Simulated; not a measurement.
TiAs under changes of volume

One of the cells (15.713 Å³/atom); the others are scaled copies at fixed shape and fractional positions:

```
Ti As
1.0
     1.82687   -2.42817    0.00000
     1.82687    2.42817    0.00000
     0.00000    0.00000    3.54223
Ti As
1 1
Direct
  0.00000 0.00000 0.00000
  0.50000 0.50000 0.50000
```

The cell was built by a generator and needn't be a form met in nature.

| Property | Result |
| --- | --- |
| Program | unnamed code |
| Functional | PBE |
| Potentials or basis | built-in PAW |
| Cutoff | 420 eV (not typed: the program's choice for these potentials) |
| k mesh | 9 × 9 × 8 |
| Occupations | fermi-dirac, width 0.05 eV |
| Spin | no spin polarisation |

```tsv
volume (Å³/atom)	energy over the lowest point (meV/atom)	pressure (GPa)
14.770	?	?
15.085	53.01	13.1
15.399	30.81	9.7
15.713	15.01	6.6
16.027	4.95	3.8
16.342	0.10	1.3
16.656	0.00	-1.0
```

Q: What does the run at 14.770 Å³/atom give?

A: Energy over the lowest point 82.34 meV/atom; pressure 16.9 GPa.

Worked out: A Birch-Murnaghan fit of order 3 (a polynomial in V^(-2/3)) to the other rows has its minimum at 16.51 Å³/atom with B0 = V·E''(V) = 120 GPa and B' = 4.2 at fixed shape and positions, which overstates the stiffness. It gives 82.36 meV/atom at 14.770 Å³/atom, against the run's 82.34, and -dE/dV = 16.9 GPa, against 16.9.

Energies are extrapolated to zero smearing.

Run times: 7 timed runs behind this (PBE single point; inputs of 2 atoms) needed 2.2 to 3.2 s of wall time each (median 2.4 s), on one thread of Intel Xeon at 2.3 GHz. Launch command: `dft run input.yaml --threads 1 --pin off --max-ram 3584MiB --backend cpu --events-out ev --progress --plain --runs-dir out`. The hosts were shared with other jobs. The program was a development build.
